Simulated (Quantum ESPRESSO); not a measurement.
# CaO (Lime): phonons by linear response, part 2 of 5

Wanted: phonon bands, density of states and zone-centre response of CaO (Lime).

Quantum ESPRESSO 7.5; DFT LDA, scalar-relativistic, plane waves, PseudoDojo norm-conserving pseudopotentials.

So far. Step 2 (A first look): A gap of 3.5 eV opens on this mesh, so the crystal is taken as an insulator; the start stands at -7.6 GPa. Step 4 (Ground state): The cell stands at -0.001 GPa, close enough for phonons.

## 5. Linear response on the mesh

Linear response treats each wavevector in the unit cell, with no supercell; the 4×4×4 mesh fixes the range of the force constants to be had.

ph.in

```
phonons
&inputph
   prefix = 'x'
   outdir = './tmp'
   fildyn = 'x.dyn'
   tr2_ph = 1.0d-18
   epsil = .true.
   ldisp = .true.
   nq1 = 4
   nq2 = 4
   nq3 = 4
/
```

Command:

```
> OMP_NUM_THREADS=1 mpirun -n 4 ph.x -nk 4 -in ph.in > ph.out
```

Numbers of over 12 decimals in the logs are rounded to 6 here.

The program printed:

```text
[banners, grids, parts of the stress and lines that vanish by symmetry left out]
[banner, memory and clock lines left out]
Program PHONON v.7.5

[...]
Exchange-correlation= PW
                           (   1   4   0   0   0   0   0)
[...]
(   8 q-points):
[...]
kinetic-energy cut-off    =      92.0000  Ry
     charge density cut-off    =     368.0000  Ry
     convergence threshold     =      1.0E-18
[...]
Exchange-correlation= PW
                           (   1   4   0   0   0   0   0)
[...]
q = (   0.0000000   0.0000000   0.0000000 )
     49 Sym.Ops. (with q -> -q+G )
     G cutoff =  736.6205  (  20875 G-vectors)     FFT grid: ( 40, 40, 40)
     number of k points=    29
[...]
Mode symmetry, O_h (m-3m)  point group:
[...]
Dielectric constant
[...]
End of electric fields calculation
          Dielectric constant in cartesian axis
          (       3.869324157      -0.000000000      -0.000000000 )
          (      -0.000000000       3.869324157       0.000000000 )
          (      -0.000000000       0.000000000       3.869324157 )
          Effective charges (d Force / dE) in cartesian axis without acoustic sum rule applied (asr)
           atom    1  Ca    Mean Z*:        2.37861
      Ex  (        2.37861        0.00000        0.00000 )
      Ey  (        0.00000        2.37861        0.00000 )
      Ez  (        0.00000        0.00000        2.37861 )
           atom    2  O     Mean Z*:       -2.37846
      Ex  (       -2.37846        0.00000        0.00000 )
      Ey  (        0.00000       -2.37846       -0.00000 )
      Ez  (        0.00000       -0.00000       -2.37846 )
          Effective charges Sum: Mean:        0.00015
[...]
Effective charges (d Force / dE) in cartesian axis with asr applied:
           atom    1  Ca    Mean Z*:        2.37854
[...]
atom    2  O     Mean Z*:       -2.37854
[...]
Representation #   1 modes #   1   2   3
[...]
End of self-consistent calculation
     Convergence has been achieved
     Representation #   2 modes #   4   5   6
[...]
End of self-consistent calculation
     Convergence has been achieved
[...]
Dielectric constant in cartesian axis
          (       3.869324157      -0.000000000      -0.000000000 )
          (      -0.000000000       3.869324157       0.000000000 )
          (      -0.000000000       0.000000000       3.869324157 )
          Effective charges (d Force / dE) in cartesian axis without acoustic sum rule applied (asr)
           atom    1  Ca    Mean Z*:        2.37861
      Ex  (        2.37861        0.00000        0.00000 )
      Ey  (        0.00000        2.37861        0.00000 )
      Ez  (        0.00000        0.00000        2.37861 )
           atom    2  O     Mean Z*:       -2.37846
      Ex  (       -2.37846        0.00000        0.00000 )
      Ey  (        0.00000       -2.37846       -0.00000 )
      Ez  (        0.00000       -0.00000       -2.37846 )
          Effective charges Sum: Mean:        0.00015
[...]
Effective charges (d Force / dE) in cartesian axis with asr applied:
           atom    1  Ca    Mean Z*:        2.37854
[...]
atom    2  O     Mean Z*:       -2.37854
[...]
Effective charges (d P / du) in cartesian axis
[...]
q = (    0.000000000   0.000000000   0.000000000 )
[...]
freq (    1) =      -0.022759 [THz] =      -0.759154 [cm-1]
     freq (    2) =      -0.022759 [THz] =      -0.759154 [cm-1]
     freq (    3) =      -0.022759 [THz] =      -0.759154 [cm-1]
     freq (    4) =       8.720229 [THz] =     290.875522 [cm-1]
     freq (    5) =       8.720229 [THz] =     290.875522 [cm-1]
     freq (    6) =       8.720229 [THz] =     290.875522 [cm-1]
[...]
Mode symmetry, O_h (m-3m)  point group:
     freq (   1-   3) =         -0.8  [cm-1]   --> T_1u G_15  G_4- I
     freq (   4-   6) =        290.9  [cm-1]   --> T_1u G_15  G_4- I
[...]
Mode symmetry, C_3v (3m)   point group:
[...]
Representation #   1 mode #   1
[...]
End of self-consistent calculation
     Convergence has been achieved
     Representation #   2 mode #   2
[...]
End of self-consistent calculation
     Convergence has been achieved
     Representation #   3 modes #   3   4
[...]
Convergence has been achieved
     Representation #   4 modes #   5   6
[...]
Convergence has been achieved
[...]
q = (   -0.250000000   0.250000000  -0.250000000 )
[...]
freq (    1) =       4.107891 [THz] =     137.024505 [cm-1]
     freq (    2) =       4.107891 [THz] =     137.024505 [cm-1]
     freq (    3) =       7.150503 [THz] =     238.515108 [cm-1]
     freq (    4) =       9.266986 [THz] =     309.113379 [cm-1]
     freq (    5) =       9.266986 [THz] =     309.113379 [cm-1]
     freq (    6) =      16.379624 [THz] =     546.365444 [cm-1]
[...]
Mode symmetry, C_3v (3m)   point group:
     freq (   1-   2) =        137.0  [cm-1]   --> E    L_3
     freq (   3-   3) =        238.5  [cm-1]   --> A_1  L_1
     freq (   4-   5) =        309.1  [cm-1]   --> E    L_3
     freq (   6-   6) =        546.4  [cm-1]   --> A_1  L_1
[...]
Mode symmetry, D_3d (-3m)  point group:
[...]
Representation #   1 mode #   1
[...]
Convergence has been achieved
     Representation #   2 modes #   2   3
[...]
Convergence has been achieved
     Representation #   3 mode #   4
[...]
Convergence has been achieved
     Representation #   4 modes #   5   6
[...]
Convergence has been achieved
[...]
q = (    0.500000000  -0.500000000   0.500000000 )
[...]
freq (    1) =       5.685974 [THz] =     189.663683 [cm-1]
     freq (    2) =       5.685974 [THz] =     189.663683 [cm-1]
[...]
Mode symmetry, D_3d (-3m)  point group:
     freq (   1-   2) =        189.7  [cm-1]   --> E_u  L_3'
     freq (   3-   4) =        324.6  [cm-1]   --> E_g  L_3
     freq (   5-   5) =        383.9  [cm-1]   --> A_2u L_2'
     freq (   6-   6) =        487.4  [cm-1]   --> A_1g L_1
[...]
Mode symmetry, C_4v (4mm)  point group:
[...]
Convergence has been achieved
[...]
Convergence has been achieved
[...]
Convergence has been achieved
[...]
Convergence has been achieved
[...]
q = (    0.000000000   0.500000000   0.000000000 )
[...]
Mode symmetry, C_4v (4mm)  point group:
     freq (   1-   2) =        147.0  [cm-1]   --> E    G_5 D_5
     freq (   3-   3) =        248.1  [cm-1]   --> A_1  G_1 D_1
     freq (   4-   5) =        307.3  [cm-1]   --> E    G_5 D_5
     freq (   6-   6) =        499.0  [cm-1]   --> A_1  G_1 D_1
[...]
Mode symmetry, C_s (m)     point group:
[...]
q = (    0.750000000  -0.250000000   0.750000000 )
[...]
Mode symmetry, C_s (m)     point group:
     freq (   1-   1) =        200.1  [cm-1]   --> A''
     freq (   2-   2) =        236.6  [cm-1]   --> A'
     freq (   3-   3) =        318.4  [cm-1]   --> A''
     freq (   4-   4) =        320.3  [cm-1]   --> A'
     freq (   5-   5) =        342.4  [cm-1]   --> A'
     freq (   6-   6) =        439.7  [cm-1]   --> A'
[...]
Mode symmetry, C_2v (mm2)  point group:
[...]
q = (    0.500000000   0.000000000   0.500000000 )
[...]
Mode symmetry, C_2v (mm2)  point group:
     freq (   1-   1) =        187.2  [cm-1]   --> B_1  D_3  S_3
     freq (   2-   2) =        226.6  [cm-1]   --> B_2  D_4  S_4
     freq (   3-   3) =        307.7  [cm-1]   --> A_1  D_1  S_1
     freq (   4-   4) =        323.8  [cm-1]   --> B_1  D_3  S_3
     freq (   5-   5) =        332.5  [cm-1]   --> B_2  D_4  S_4
     freq (   6-   6) =        479.6  [cm-1]   --> A_1  D_1  S_1
[...]
Mode symmetry, D_4h(4/mmm) point group:
[...]
Convergence has been achieved
[...]
Convergence has been achieved
[...]
Convergence has been achieved
[...]
Convergence has been achieved
[...]
q = (    0.000000000  -1.000000000   0.000000000 )
[...]
freq (    5) =       9.429916 [THz] =     314.548130 [cm-1]
     freq (    6) =      11.796118 [THz] =     393.476151 [cm-1]
[...]
Mode symmetry, D_4h(4/mmm) point group:
     freq (   1-   2) =        205.3  [cm-1]   --> E_u  X_5' M_5'
     freq (   3-   3) =        312.0  [cm-1]   --> A_2u X_4' M_4'
     freq (   4-   5) =        314.5  [cm-1]   --> E_u  X_5' M_5'
     freq (   6-   6) =        393.5  [cm-1]   --> A_2u X_4' M_4'
[...]
Mode symmetry, D_2d (-42m) point group:
[...]
Representation #   1 mode #   1
[...]
Convergence has been achieved
     Representation #   2 mode #   2
[...]
Convergence has been achieved
     Representation #   3 modes #   3   4
[...]
End of self-consistent calculation
     Convergence has been achieved
     Representation #   4 modes #   5   6
[...]
End of self-consistent calculation
     Convergence has been achieved
[...]
q = (   -0.500000000  -1.000000000   0.000000000 )
[...]
freq (    1) =       7.533871 [THz] =     251.302897 [cm-1]
     freq (    2) =       8.277391 [THz] =     276.104028 [cm-1]
     freq (    3) =       8.277391 [THz] =     276.104028 [cm-1]
     freq (    4) =      10.589209 [THz] =     353.217977 [cm-1]
     freq (    5) =      10.589209 [THz] =     353.217977 [cm-1]
     freq (    6) =      11.187700 [THz] =     373.181493 [cm-1]
[...]
Mode symmetry, D_2d (-42m) point group:
     freq (   1-   1) =        251.3  [cm-1]   --> B_2  X_3  W_2
     freq (   2-   3) =        276.1  [cm-1]   --> E    X_5  W_3
     freq (   4-   5) =        353.2  [cm-1]   --> E    X_5  W_3
     freq (   6-   6) =        373.2  [cm-1]   --> A_1  X_1  W_1
```

The job ended after 26 min (4 MPI ranks of Arm Neoverse V2, shared host; 1.8 h of CPU time).

Read from the output:

```
miss of the charge sum rule                                        : 1.50e-4 e
largest acoustic frequency at the zone centre before the sum rule  : -0.76 cm⁻¹
highest optical zone-centre mode (no LO-TO term)                   : 290.9 cm⁻¹
lowest optical zone-centre mode                                    : 290.9 cm⁻¹
mean high-frequency dielectric constant                            : 3.869
largest Born charge in size (third of the trace)                   : 2.379 e
lowest mode on the q mesh (acoustic ones at the zone centre apart) : 137.0 cm⁻¹
```

Frequencies (cm⁻¹) at each irreducible wavevector; negative means imaginary. Frequencies by wavevector:

| q (fractions) | star | mode 1 | mode 2 | mode 3 | mode 4 | mode 5 | mode 6 |
| --- | --- | --- | --- | --- | --- | --- | --- |
| 0 0 0 | 1 | -0.76 | -0.76 | -0.76 | 290.9 | 290.9 | 290.9 |
| 0 0 0.25 | 8 | 137 | 137 | 238.5 | 309.1 | 309.1 | 546.4 |
| 0 0 -0.5 | 4 | 189.7 | 189.7 | 324.6 | 324.6 | 383.9 | 487.4 |
| 0 0.25 0.25 | 6 | 147 | 147 | 248.1 | 307.2 | 307.2 | 499 |
| 0 0.25 -0.5 | 24 | 200.1 | 236.6 | 318.4 | 320.3 | 342.4 | 439.7 |
| 0 0.25 -0.25 | 12 | 187.2 | 226.6 | 307.7 | 323.8 | 332.5 | 479.6 |
| 0 -0.5 -0.5 | 3 | 205.3 | 205.3 | 311.9 | 314.6 | 314.6 | 393.5 |
| 0.25 -0.5 -0.25 | 6 | 251.3 | 276.1 | 276.1 | 353.2 | 353.2 | 373.2 |

Born charge (rows field, columns displacement), before the sum rule (e), principal values of the symmetric part by kind of site:

| atom | atoms with these values | low | middle | high | mean |
| --- | --- | --- | --- | --- | --- |
| Ca1 | 1 | 2.38 | 2.38 | 2.38 | 2.38 |
| O2 | 1 | -2.38 | -2.38 | -2.38 | -2.38 |

In full for O2:

```
-2.38  0.00  0.00
 0.00 -2.38  0.00
 0.00  0.00 -2.38
```

High-frequency dielectric tensor:

```
3.87 0.00 0.00
0.00 3.87 0.00
0.00 0.00 3.87
```

The acoustic modes at Γ come out as far as 0.8 cm⁻¹ from zero, where they should vanish, a small numerical error; the Born charges miss their sum rule by 1.5e-4 e, which is good.

## 6. Force constants in real space

The dynamical matrices of the mesh are Fourier-transformed to force constants in real space, after the long-range dipole part is taken out.

q2r.in

```
&input
   fildyn = 'x.dyn'
   zasr = 'simple'
   flfrc = 'x.fc'
/
```

Command:

```
> q2r.x < q2r.in > q2r.out
```

The program printed:

```text
[banners, grids, parts of the stress and lines that vanish by symmetry left out]
[banner, memory and clock lines left out]
Program Q2R v.7.5

  reading grid info from file x.dyn0

  reading force constants from file x.dyn1
 macroscopic fields = T
   3.86932  -0.00000  -0.00000
  -0.00000   3.86932   0.00000
[...]
na=            1
[...]
na=            2
[...]
0.00000  -2.37846  -0.00000
   0.00000  -0.00000  -2.37846
  alpha Ewald:    2.001686
  nqs=            1
 q=   0.00000000  0.00000000  0.00000000
  reading force constants from file x.dyn2
  alpha Ewald:    2.001686
  nqs=            8
 q=  -0.25000000  0.25000000 -0.25000000
[...]
reading force constants from file x.dyn7
  alpha Ewald:    2.001686
  nqs=            3
[...]
reading force constants from file x.dyn8
  alpha Ewald:    2.001686
  nqs=            6
[...]
q=  -1.00000000 -0.50000000  0.00000000
 q=   0.00000000 -0.50000000 -1.00000000

      q-space grid ok, #points =   64

      fft-check success (sum of imaginary terms < 10^-12)
```

The job ended after 0.47 s (1 thread).

## 7. Interpolated phonon bands

From the force constants any wavevector is cheap; points of the mesh come back as solved, but for the sum rule and, in polar crystals, the LO-TO term at Γ; the rest is interpolation.

matdyn.in

```
&input
   asr = 'simple'
   flfrc = 'x.fc'
   flfrq = 'x.freq'
   flvec = 'x.modes'
   q_in_band_form = .true.
   q_in_cryst_coord = .true.
/
8
  0.0000000   0.0000000   0.0000000  12  ! GAMMA
  0.0000000   0.5000000   0.5000000  12  ! X
 -0.0000000   0.6250000   0.3750000   1  ! U
 -0.3750000   0.3750000   0.0000000  12  ! K
  0.0000000   0.0000000   0.0000000  12  ! GAMMA
 -0.0000000   0.5000000  -0.0000000  12  ! L
 -0.2500000   0.5000000   0.2500000  12  ! W
  0.0000000   0.5000000   0.5000000   1  ! X
```

Command:

```
> matdyn.x -in matdyn.in > matdyn.out
```

The program printed:

```text
[banner, memory and clock lines left out]
Program MATDYN v.7.5

 mass for atomic type   1 not given; uses mass from file x.fc
 mass for atomic type   2 not given; uses mass from file x.fc
```

Wall time 0.47 s (1 thread).

Numbers from this step:

```yaml
lowest_frequency_on_the_path: 0 cm⁻¹
```

Matdyn.x, sum rule simple. Phonon branches along the path, in cm⁻¹:

| point | branch 1 | branch 2 | branch 3 | branch 4 | branch 5 | branch 6 |
| --- | --- | --- | --- | --- | --- | --- |
| Γ | 0 | 0 | 0 | 291 | 291 | 571 |
| halfway | 147 | 147 | 248 | 307 | 307 | 499 |
| X | 205 | 205 | 312 | 315 | 315 | 394 |
| halfway | 208 | 231 | 308 | 315 | 339 | 388 |
| U | 211 | 282 | 294 | 319 | 371 | 388 |
| jump to K | 211 | 282 | 294 | 319 | 371 | 388 |
| halfway | 159 | 176 | 263 | 314 | 320 | 520 |
| Γ | 0 | 0 | 0 | 291 | 291 | 571 |
| halfway | 137 | 137 | 238 | 309 | 309 | 546 |
| L | 190 | 190 | 325 | 325 | 384 | 487 |
| halfway | 206 | 236 | 326 | 337 | 346 | 448 |
| W | 251 | 276 | 276 | 353 | 353 | 373 |
| halfway | 230 | 232 | 304 | 327 | 346 | 382 |
| X | 205 | 205 | 312 | 315 | 315 | 394 |

The phonon branches as a text plot (rows in cm⁻¹):

```
    559 |****                     **********
    536 |    *                   *          ***
    512 |     *                **              **
    488 |      *              *                  ****
    464 |       *            *                       *
    440 |        *          *                         *
    417 |         **      **                           **
    393 |           *****                        **      *    ***
    369 |                ***                    *  **     ****
    345 |               *   **                 *     **********
    321 |        *****************           ***********     ****
    298 |***********   *****  ** ************ *         **  ***
    274 |       *        ****   *            *          ****
    250 |      *        *    *              *          *  ****
    226 |     *        *      *  *                   *****   **
    202 |          *********** *  *        *      *****        **
    179 |    *   **           ***              ****
    155 |      **               ** *      *  **
    131 |   * *                  **      * **
    107 |  * *                    * *     *
     83 |   *                      *    **
     60 | **                        *** *
     36 | *                          **
     12 |*                             *
         Γ           X  U|K            Γ         L        W     X
```

All branches are real along the path.

## 8. Sums over the zone

Sums over the zone need many more wavevectors than were solved, so the interpolation is sampled on a dense mesh.

matdyn.in

```
&input
   asr = 'simple'
   flfrc = 'x.fc'
   dos = .true.
   fldos = 'x.dos'
   nk1 = 17
   nk2 = 17
   nk3 = 17
   deltaE = 1.0
/
```

Command:

```
> matdyn.x -in matdyn.in > matdyn.out
```

The program printed:

```text
[banner, memory and clock lines left out]
Program MATDYN v.7.5

 mass for atomic type   1 not given; uses mass from file x.fc
 mass for atomic type   2 not given; uses mass from file x.fc
```

It took 5.5 s on 1 thread.

Read from the output:

```yaml
share_of_modes_beyond_3i_cm_minus1_on_the_dense_interpolated_mesh: 0
zero_point_energy_per_atom: 56.02 meV
heat_capacity_at_300_k: 20.82 J/(mol atoms K)
vibrational_entropy_at_300_k: 19.41 J/(mol atoms K)
```

The phonon density of states has structure finer than the step of the table below, so its rows give means over 20 cm⁻¹, whole bins alone (the curve runs from 0 to 570 cm⁻¹). Peaks (cm⁻¹: height): total 210.0: 0.0307, 324.0: 0.107; Ca 210.0: 0.0286, 306.0: 0.0305; O 324.0: 0.0939.

Tetrahedra. The phonon density of states by wavenumber; means over each step; values in 1/cm⁻¹/cell:

| wavenumber (cm⁻¹) | total | Ca | O |
| --- | --- | --- | --- |
| 20 | 2.4e-5 | 1.8e-5 | 6.7e-6 |
| 40 | 2.0e-4 | 1.4e-4 | 5.4e-5 |
| 60 | 5.5e-4 | 4.1e-4 | 1.5e-4 |
| 80 | 0.00109 | 8.2e-4 | 2.8e-4 |
| 100 | 0.00197 | 0.00152 | 4.6e-4 |
| 120 | 0.00328 | 0.00260 | 6.9e-4 |
| 140 | 0.00531 | 0.00435 | 9.5e-4 |
| 160 | 0.00866 | 0.00742 | 0.00124 |
| 180 | 0.0158 | 0.0143 | 0.00150 |
| 200 | 0.0276 | 0.0258 | 0.00177 |
| 220 | 0.0201 | 0.0188 | 0.00133 |
| 240 | 0.0123 | 0.0115 | 8.4e-4 |
| 260 | 0.01000 | 0.00926 | 7.4e-4 |
| 280 | 0.00571 | 0.00484 | 8.8e-4 |
| 300 | 0.0286 | 0.0180 | 0.0106 |
| 320 | 0.0699 | 0.0153 | 0.0546 |
| 340 | 0.0286 | 0.00544 | 0.0231 |
| 360 | 0.00964 | 0.00297 | 0.00667 |
| 380 | 0.00295 | 6.3e-4 | 0.00232 |
| 400 | 0.00601 | 2.5e-4 | 0.00575 |
| 420 | 0.00600 | 3.1e-4 | 0.00569 |
| 440 | 0.00652 | 4.4e-4 | 0.00608 |
| 460 | 0.00699 | 6.4e-4 | 0.00636 |
| 480 | 0.00726 | 8.7e-4 | 0.00639 |
| 500 | 0.00553 | 9.9e-4 | 0.00454 |
| 520 | 0.00423 | 9.6e-4 | 0.00327 |
| 540 | 0.00324 | 8.3e-4 | 0.00241 |
| 560 | 0.00186 | 5.1e-4 | 0.00135 |

Harmonic thermodynamic functions per atom, summed over the density of states scaled to three modes an atom; melting is ignored. Thermodynamic functions:

| T (K) | F_vib (meV/atom) | S (J/mol-atom/K) | C_V (J/mol-atom/K) |
| --- | --- | --- | --- |
| 0 | 56.02 | 0 | 0 |
| 50 | 55.98 | 0.374 | 1.336 |
| 100 | 55.2 | 3.072 | 7.553 |
| 200 | 47.62 | 11.67 | 17.03 |
| 300 | 31.37 | 19.41 | 20.82 |
| 400 | 7.9 | 25.65 | 22.47 |
| 500 | -21.42 | 30.77 | 23.31 |
| 600 | -55.59 | 35.06 | 23.79 |
| 700 | -93.89 | 38.76 | 24.09 |
| 800 | -135.8 | 41.99 | 24.29 |
| 900 | -180.8 | 44.86 | 24.42 |
| 1000 | -228.7 | 47.43 | 24.52 |

At 300 K the heat capacity has reached 83 % of the Dulong-Petit value.

## 9. Zone-centre analysis

A rigid shift of the crystal must cost nothing, but grids and finite bases break this; the acoustic sum rule is imposed before the matrix is diagonalised again. With Born charges the intensities follow, and the static dielectric tensor.

dynmat.in

```
&input
   fildyn = 'x.dyn1'
   asr = 'simple'
   fileig = 'dynmat.eig'
   lperm = .true.
/
```

Command:

```
> dynmat.x -in dynmat.in > dynmat.out
```

The program printed:

```text
[banner, memory and clock lines left out]
Program DYNMAT v.7.5

     Reading Dynamical Matrix from file x.dyn1
     ...Force constants read
     ...epsilon and Z* read
     A direction for q was not specified:TO-LO splitting will be absent

     Polarizability (A^3 units)
     multiply by 0.511132 for Clausius-Mossotti correction
         5.942193   -0.000000   -0.000000
        -0.000000    5.942193    0.000000
        -0.000000    0.000000    5.942193

     IR activities are in (D/A)^2/amu units

# mode   [cm-1]    [THz]      IR
    1     -0.00   -0.0000    0.0000
    2     -0.00   -0.0000    0.0000
    3     -0.00   -0.0000    0.0000
    4    290.88    8.7204   11.4150
    5    290.88    8.7204   11.4150
    6    290.88    8.7204   11.4150

Electronic dielectric permittivity tensor (relative, adimensional)
         3.869324   -0.000000   -0.000000
        -0.000000    3.869324    0.000000
        -0.000000    0.000000    3.869324

 ... with zone-center polar mode contributions
        14.925870    0.000000    0.000000
         0.000000   14.925870    0.000000
         0.000000    0.000000   14.925870
```

It took 0.46 s on 1 thread.

This step gave:

```yaml
mean_static_dielectric_constant: 14.93
```

Unit eigenvectors of the mass-weighted matrix after the sum rule; no LO-TO term. The modes at Γ (shares of kinetic energy by element, %):

| mode | frequency (cm⁻¹) | symmetry | Ca % | O % |
| --- | --- | --- | --- | --- |
| 1 | 0.0 | acoustic | 71 | 29 |
| 2 | 0.0 | acoustic | 71 | 29 |
| 3 | 0.0 | acoustic | 71 | 29 |
| 4 | 290.9 | T1u | 29 | 71 |
| 5 | 290.9 | T1u | 29 | 71 |
| 6 | 290.9 | T1u | 29 | 71 |

Displacements in mode 5 (290.9 cm⁻¹), the largest set to 1:
```
Ca1  0.00  0.00 -0.40
O2   0.00  0.00  1.00
```

Degenerate modes summed, no LO-TO term. Infrared lines, with heights relative to the strongest:

| position (cm⁻¹) | lines merged | label | IR intensity, relative |
| --- | --- | --- | --- |
| 291 | 3 | T1u | 100 |

Static dielectric tensor (ions relaxed, fixed cell):

```
14.93  0.00  0.00
 0.00 14.93  0.00
 0.00  0.00 14.93
```

The rule moves no optical mode by more than 0.1 cm⁻¹.

[end of part 2 of 5]

[Host names and launcher messages were left out of these logs when they were recorded.]

[Logs are printed without paths, hosts, clocks, repeated set-up lines and the standing remarks that a program may print on its own settings, such as how far it seeks lower states.]

[Hosts, paths, dates, database ids (printed as entryN), source tags and the programs' standing remarks are cut or masked in the printed files.]
